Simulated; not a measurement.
An input:

```yaml
crystal:
  lattice:
    - [2.7113954201, 0.0, 0.0]
    - [-1.3556977101, 2.3481373135, 0.0]
    - [0.0, 0.0, 4.5353860601]
  atoms:
    - { symbol: Pd, position: [0.3333333333, 0.6666666667, 0.25], spin: 0.44 }
    - { symbol: Pd, position: [0.6666666667, 0.3333333333, 0.75], spin: 0.44 }
hamiltonian:
  xc: r2scan
  pseudopotentials:
    kind: paw
    paw:
      Pd: "pseudopotentials/Pd.paw"
basis:
  ecutwfc: 500
  fft_grid_basis: typed
kpoints:
  mp_grid: { grid: [15, 15, 8], shift: [0, 0, 0] }
magnetization:
  spin_polarized: true
scf:
  occupations: { method: fermi_dirac, width: 0.05 }
  lower_state_search: "off"
output:
  stress: true
```

Output

```
Engine: dft, x86_64-unknown-linux-gnu
Pseudopotentials: kind: paw
Pseudopotential: Pd, paw, valence charge 18, recommended cutoff 500 eV (meta_gga) 
Functional definition: r2SCAN
  parameter k0 = 0.174
  parameter k1 = 0.065
  parameter a1 = 4.9479
  exchange = r2scan_x(k0 = k0, k1 = k1, a1 = a1)
  correlation = r2scan_c
Crystal: 2 atoms, lattice volume = 28.876 Å³
Basis set: ecut = 500 eV, 713 PW (Γ), exchange–correlation on 80×80×144 points (64 copies of the dense FFT grid, shifted against one another)
Bands: 23, of which v1, the nominal top of the filled ones, is band 18 counted from 1 (17 counted from 0)
Symmetry: 24 space group operations
Space group: P63/mmc (ITA 194), of the structure as read, at distance tolerance 3.1e-5 Å
Magnetic group: BNS 194.263 (UNI 1493), of the structure as read, at distance tolerance 3.1e-5 Å
k-points: 135 of 1800
Non-local potential: Pd, projectors of the file, l = 0: 2, l = 1: 2, l = 2: 2, l = 3: 1
PAW form: soft (Blöchl's): semilocal exchange-correlation on the pseudo side does not see the compensation charge
PAW frozen core: Pd, regenerated for the run's functional (the file was generated under x = pbe(κ = 0.804, μ = 0.2195149727645171), c = pbe(β = 0.06672455060314922))
PAW one-centre angular grid: Pd, 590 points (default); XC on 160 Gauss nodes
Initial density: superposition of atomic densities (chi_scale 0.1, normalization cell)
Starting moments: Σ|m| = 0.88 μB on 2 of 2 sites
Initial wavefunctions: pseudopotential atomic-orbital guess
Functional: x = r2scan, c = r2scan; τ floored in thin density (d = 2e-4 eV/Å³)
SCF iter   1: F=-13969.296800 eV  HF=-13972.514667 eV  |F-HF|=3.22e0  |Δ(HF+E_count)|=         —  Δρ=6.55e-2 (↑6.55e-2 ↓6.31e-2)  dr2=4.73e0  dr2_τ=2.00e-2  dr2_m=7.04e-3  M=0.775 μB ∫|m|=0.794 μB  β_m=0.30  ethr=3.10e-3  ⟨swp⟩=5.3  Hψ=26470  notcnv=0
spin=Collinear: Kerker preconditioning applied to the charge; magnetization (m = ρ↑ − ρ↓) channel mixes plain (no charge-response kernel on spin).
SCF iter   2: F=-13970.783480 eV  HF=-13971.648349 eV  |F-HF|=8.65e-1  |Δ(HF+E_count)|=   8.66e-1  Δρ=3.84e-2 (↑3.70e-2 ↓3.84e-2)  dr2=1.64e0  dr2_τ=1.98e-2  dr2_m=3.74e-3  M=0.781 μB ∫|m|=0.816 μB  β_m=0.30  ethr=3.10e-3  ⟨swp⟩=2.7  Hψ=13209  notcnv=0  defer=107  κ⁻¹=1.0e0(r=1)
SCF iter   3: F=-13971.410237 eV  HF=-13971.335862 eV  |F-HF|=7.44e-2  |Δ(HF+E_count)|=   3.12e-1  Δρ=1.40e-2 (↑1.02e-2 ↓1.40e-2)  dr2=7.79e-2  dr2_τ=8.81e-3  dr2_m=2.55e-3  M=0.781 μB ∫|m|=0.825 μB  β_m=0.30  ethr=3.10e-3  ⟨swp⟩=2.1  Hψ=11075  notcnv=0  defer=107  κ⁻¹=1.3e-3(r=2)
SCF iter   4: F=-13971.408366 eV  HF=-13971.419465 eV  |F-HF|=1.11e-2  |Δ(HF+E_count)|=   8.36e-2  Δρ=6.22e-3 (↑6.22e-3 ↓5.11e-3)  dr2=2.22e-2  dr2_τ=5.14e-4  dr2_m=1.68e-3  M=0.783 μB ∫|m|=0.831 μB  β_m=1.00  ethr=2.16e-4  ⟨swp⟩=3.1  Hψ=14855  notcnv=0  defer=117  κ⁻¹=1.4e-5(r=3)
SCF iter   5: F=-13971.417107 eV  HF=-13971.419739 eV  |F-HF|=2.63e-3  |Δ(HF+E_count)|=   2.74e-4  Δρ=3.57e-3 (↑2.03e-3 ↓3.57e-3)  dr2=6.53e-3  dr2_τ=3.04e-4  dr2_m=4.15e-4  M=0.797 μB ∫|m|=0.865 μB  β_m=1.00  ethr=6.17e-5  ⟨swp⟩=2.2  Hψ=12682  notcnv=0  defer=117  κ⁻¹=7.3e-6(r=4)
SCF iter   6: F=-13971.419779 eV  HF=-13971.420717 eV  |F-HF|=9.38e-4  |Δ(HF+E_count)|=   9.78e-4  Δρ=1.89e-3 (↑1.89e-3 ↓1.17e-3)  dr2=2.07e-3  dr2_τ=8.39e-5  dr2_m=7.55e-5  M=0.802 μB ∫|m|=0.878 μB  β_m=1.00  ethr=1.81e-5  ⟨swp⟩=2.0  Hψ=13047  notcnv=0  defer=118  κ⁻¹=2.3e-6(r=5)
SCF iter   7: F=-13971.420320 eV  HF=-13971.420821 eV  |F-HF|=5.01e-4  |Δ(HF+E_count)|=   1.04e-4  Δρ=1.47e-3 (↑1.03e-3 ↓1.47e-3)  dr2=1.36e-3  dr2_τ=4.25e-5  dr2_m=1.92e-5  M=0.807 μB ∫|m|=0.885 μB  β_m=1.20  ethr=5.75e-6  ⟨swp⟩=2.0  Hψ=12710  notcnv=0  defer=118
Mixer restart at iter 7: flushing history
spin-set hold released at iteration 7 (site moments contracting): the magnetisation degrees of freedom join the quasi-Newton model from the next iteration; the mixer history was flushed
SCF iter   8: F=-13971.420889 eV  HF=-13971.420735 eV  |F-HF|=1.53e-4  |Δ(HF+E_count)|=   8.59e-5  Δρ=7.15e-4 (↑5.85e-4 ↓7.15e-4)  dr2=3.44e-4  dr2_τ=9.42e-6  dr2_m=1.43e-6  M=0.808 μB ∫|m|=0.889 μB  β_m=1.20  ethr=3.79e-6  ⟨swp⟩=1.3  Hψ=7761  notcnv=0  defer=118  κ⁻¹=1.0e0(r=1)
SCF iter   9: F=-13971.421040 eV  HF=-13971.420947 eV  |F-HF|=9.26e-5  |Δ(HF+E_count)|=   2.12e-4  Δρ=2.09e-4 (↑1.97e-4 ↓2.09e-4)  dr2=2.96e-5  dr2_τ=7.99e-7  dr2_m=2.51e-7  M=0.810 μB ∫|m|=0.892 μB  β_m=1.20  ethr=9.55e-7  ⟨swp⟩=2.2  Hψ=11255  notcnv=0  defer=118  κ⁻¹=5.4e-2(r=2)
SCF iter  10: F=-13971.421061 eV  HF=-13971.421032 eV  |F-HF|=2.98e-5  |Δ(HF+E_count)|=   8.45e-5  Δρ=7.62e-5 (↑7.62e-5 ↓6.94e-5)  dr2=3.20e-6  dr2_τ=9.03e-8  dr2_m=8.57e-8  M=0.810 μB ∫|m|=0.893 μB  β_m=1.20  ethr=8.21e-8  ⟨swp⟩=2.7  Hψ=11413  notcnv=0  defer=118  κ⁻¹=9.9e-4(r=3)
SCF iter  11: F=-13971.421064 eV  HF=-13971.421060 eV  |F-HF|=4.25e-6  |Δ(HF+E_count)|=   2.80e-5  Δρ=4.44e-5 (↑4.44e-5 ↓4.12e-5)  dr2=1.20e-6  dr2_τ=2.25e-8  dr2_m=6.57e-8  M=0.811 μB ∫|m|=0.894 μB  β_m=1.20  ethr=8.88e-9  ⟨swp⟩=2.0  Hψ=10996  notcnv=0  defer=118  κ⁻¹=1.4e-4(r=4)
SCF iter  12: F=-13971.421064 eV  HF=-13971.421063 eV  |F-HF|=1.15e-6  |Δ(HF+E_count)|=   3.76e-6  Δρ=2.58e-5 (↑2.58e-5 ↓2.34e-5)  dr2=2.44e-7  dr2_τ=7.96e-9  dr2_m=2.25e-8  M=0.811 μB ∫|m|=0.895 μB  β_m=1.20  ethr=3.34e-9  ⟨swp⟩=2.0  Hψ=11013  notcnv=0  defer=118  κ⁻¹=4.0e-5(r=5)
SCF iter  13: F=-13971.421065 eV  HF=-13971.421064 eV  |F-HF|=7.85e-7  |Δ(HF+E_count)|=   4.40e-7  Δρ=1.41e-5 (↑1.41e-5 ↓1.39e-5)  dr2=8.45e-8  dr2_τ=4.05e-9  dr2_m=1.56e-9  M=0.811 μB ∫|m|=0.895 μB  β_m=1.20  ethr=2.78e-10  ⟨swp⟩=3.9  Hψ=18865  notcnv=0  κ⁻¹=4.0e-5(r=6)
SCF iter  14: F=-13971.421065 eV  HF=-13971.421064 eV  |F-HF|=3.09e-7  |Δ(HF+E_count)|=   5.20e-7  Δρ=6.35e-6 (↑6.35e-6 ↓5.84e-6)  dr2=1.11e-8  dr2_τ=1.24e-9  dr2_m=4.73e-10  M=0.811 μB ∫|m|=0.894 μB  ethr=2.35e-10  ⟨swp⟩=3.9  Hψ=18818  notcnv=0
SCF 1 converged in 14 iterations: F = -13971.421065 eV  dr2 = 1.11e-8
this state was not tested for a lower state beside it, because the mixer in use, unlike msr1, does not test its closes by its own steps (another_mixer; see scf.mixing.algorithm and scf.lower_state_search)
SCF converged after 14 iterations
Magnetization: 0.8114 μB (18.4057 up, 17.5943 down)
Absolute magnetization: 0.8945 μB (∫|ρ↑−ρ↓|, with the PAW one-centre terms)
Spin contamination: 0.0044 ħ² per cell (⟨S²⟩ above its minimum at these occupations)
Per-site moments (μB) at R_I (Å): [(0.42464847582348847, 1.11845061078854), (0.4246484758234882, 1.11845061078854)]
Free energy (F): -13971.421065 eV
Harris-Foulkes:  -13971.421064 eV  (|F-HF|=3.09e-7)
Internal energy: -13971.399309 eV  (E = F + TS)
E sigma→0 (E₀):  -13971.410187 eV
Entropy (-TS):   -0.021756 eV (-10.878 meV/atom)
Fermi energy:    20.238607 eV
--- Per-component energies (eV) ---
  E_band       = -290.450200
  E_kinetic    = 1032.447589
  E_local      = -3447.961671  (includes V_loc(G=0)·N_el)
  E_nonlocal   = 435.554557
  E_hartree    = 1408.558187
  E_xc         = -321.289276
  E_vxc        = -465.948588  (∫ρ·V_xc dr)
  E_paw        = -7544.462098  (= ΣΔE_a)
  E_vpaw       = -695.868847  (= ΣTr[D̂ρ^β])
  E_aug_tail   = 0.000225  (compensation charges beyond the density's cutoff)
  E_vtau       = 34.205621  (kinetic-family band-sum trace: ∫τ·v_τ [+ j·A + Jᵃ·Aᵃ] dr)
  E_ewald      = -5533.342648
  E_core_change = -0.904173  (= ΣΔE_core)
  E_smearing   = -0.021756  (= −TS)
  E_closure    = 0.000000  (closes the sum)
  Σ components = -13971.421065   (vs F -13971.421065, Δ=0.00e0)
--- Stress (GPa, compression-positive) ---
        8.434170       0.000000       0.000000
        0.000000       8.434170       0.000000
        0.000000       0.000000       7.645844
  P = ⅓ Tr σ = 8.1714 GPa (81.714 kbar)
```

Command:

```sh
dft run input.yaml --threads 1 --pin off --max-ram 3584MiB --backend cpu --events-out ev --progress --plain --runs-dir out
```

On 1 thread of Intel(R) Xeon(R) Platinum 8259CL CPU @ 2.50GHz (Skylake/Cascade Lake) (shared host) this took about 35 s of wall time and 35 s of CPU time.
